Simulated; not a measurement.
Steps from a short run of molecular dynamics on a 2×2×2 supercell (16 atoms) of GeSe (rocksalt), relaxed with r2SCAN; forces from PBEsol in a PAW code, 2×2×2 mesh, Fermi-Dirac smearing of 0.086 eV, a Nosé-Hoover thermostat at fixed volume, set at 1000 K. Computed, non-magnetic; the trajectory is short and the cell small, so nothing here is a converged average. The structure comes from a prototype and may be hypothetical.

Cell vectors in Å:
```
0.0000 5.6218 5.6218
5.6218 0.0000 5.6218
5.6218 5.6218 0.0000
```

Question: At 3 fs the positions in Å are
```
Ge  -0.003  -0.026  -0.003
Se   2.804   2.807   2.814
Ge   2.810   2.809   0.006
Se   5.615   5.640   2.803
Ge   2.812  -0.017   2.813
Se   5.632   2.807   5.623
Ge   5.631   2.828   2.807
Se   8.417   5.617   5.609
Ge   0.001   2.818   2.819
Se   2.816   5.626   5.624
Ge   2.802   5.626   2.826
Se   5.645   8.438   5.630
Ge   2.814   2.815   5.615
Se   5.620   5.620   8.424
Ge   5.609   5.637   5.617
Se   8.437   8.417   8.435
```
What are the forces, and how far does the free energy (smearing included) lie above that of step 0, with the atoms on their sites?

Answer: 0.4 meV an atom; forces in eV/Å:
```
Ge  -0.038   0.101   0.005
Se   0.026  -0.013  -0.013
Ge  -0.064   0.030   0.008
Se   0.043  -0.073   0.003
Ge  -0.025   0.049   0.055
Se   0.033   0.019  -0.012
Ge  -0.020  -0.019   0.063
Se   0.063   0.019   0.025
Ge   0.031   0.012  -0.052
Se  -0.050  -0.021  -0.047
Ge  -0.008  -0.032  -0.027
Se  -0.033  -0.023  -0.033
Ge   0.015  -0.040   0.007
Se   0.023   0.035   0.012
Ge   0.041  -0.088   0.016
Se  -0.038   0.044  -0.009
```

Question: At 12 fs the positions in Å are
```
Ge  -0.012  -0.104  -0.011
Se   2.784   2.795   2.822
Ge   2.805   2.802   0.023
Se   5.597   5.694   2.779
Ge   2.813  -0.067   2.821
Se   5.662   2.795   5.627
Ge   5.658   2.880   2.798
Se   8.369   5.604   5.570
Ge   0.002   2.838   2.841
Se   2.832   5.639   5.631
Ge   2.777   5.637   2.871
Se   5.715   8.453   5.653
Ge   2.822   2.829   5.596
Se   5.613   5.616   8.399
Ge   5.570   5.681   5.602
Se   8.449   8.371   8.442
```
What are the forces, and how far does the free energy (smearing included) lie above that of step 0, with the atoms on their sites?

Answer: 6.1 meV an atom; forces in eV/Å:
```
Ge  -0.147   0.419   0.018
Se   0.102  -0.042  -0.048
Ge  -0.250   0.117   0.025
Se   0.156  -0.296   0.013
Ge  -0.103   0.184   0.209
Se   0.112   0.082  -0.046
Ge  -0.068  -0.062   0.250
Se   0.253   0.071   0.080
Ge   0.114   0.046  -0.198
Se  -0.210  -0.083  -0.177
Ge  -0.017  -0.136  -0.083
Se  -0.129  -0.128  -0.128
Ge   0.081  -0.151   0.027
Se   0.080   0.130   0.047
Ge   0.170  -0.335   0.051
Se  -0.143   0.185  -0.038
```

Question: At 24 fs the positions in Å are
```
Ge  -0.027  -0.201  -0.021
Se   2.759   2.779   2.832
Ge   2.795   2.795   0.047
Se   5.575   5.761   2.748
Ge   2.814  -0.131   2.834
Se   5.705   2.780   5.631
Ge   5.693   2.948   2.790
Se   8.309   5.588   5.520
Ge   0.007   2.866   2.868
Se   2.850   5.655   5.637
Ge   2.742   5.649   2.930
Se   5.806   8.471   5.682
Ge   2.835   2.843   5.572
Se   5.606   5.612   8.367
Ge   5.522   5.734   5.583
Se   8.463   8.313   8.451
```
What are the forces, and how far does the free energy (smearing included) lie above that of step 0, with the atoms on their sites?

Answer: 22.1 meV an atom; forces in eV/Å:
```
Ge  -0.277   0.867   0.031
Se   0.200  -0.056  -0.089
Ge  -0.433   0.219   0.031
Se   0.242  -0.587   0.015
Ge  -0.191   0.328   0.359
Se   0.149   0.164  -0.077
Ge  -0.107  -0.097   0.470
Se   0.498   0.119   0.129
Ge   0.196   0.077  -0.352
Se  -0.420  -0.166  -0.307
Ge   0.010  -0.285  -0.116
Se  -0.281  -0.347  -0.226
Ge   0.213  -0.263   0.051
Se   0.104   0.227   0.086
Ge   0.343  -0.591   0.072
Se  -0.246   0.392  -0.078
```

The PBEsol dynamics run behind this (16 atoms in its input) took 2.9 min (wall time) on 4 threads of Arm Neoverse N1, with a peak memory of 1.6 GiB. The command was `dft run input.yaml --threads 4 --pin off --max-ram 3686MiB --backend cpu --events-out ev --progress --plain --runs-dir out`. The host was shared, and the program was a development build.
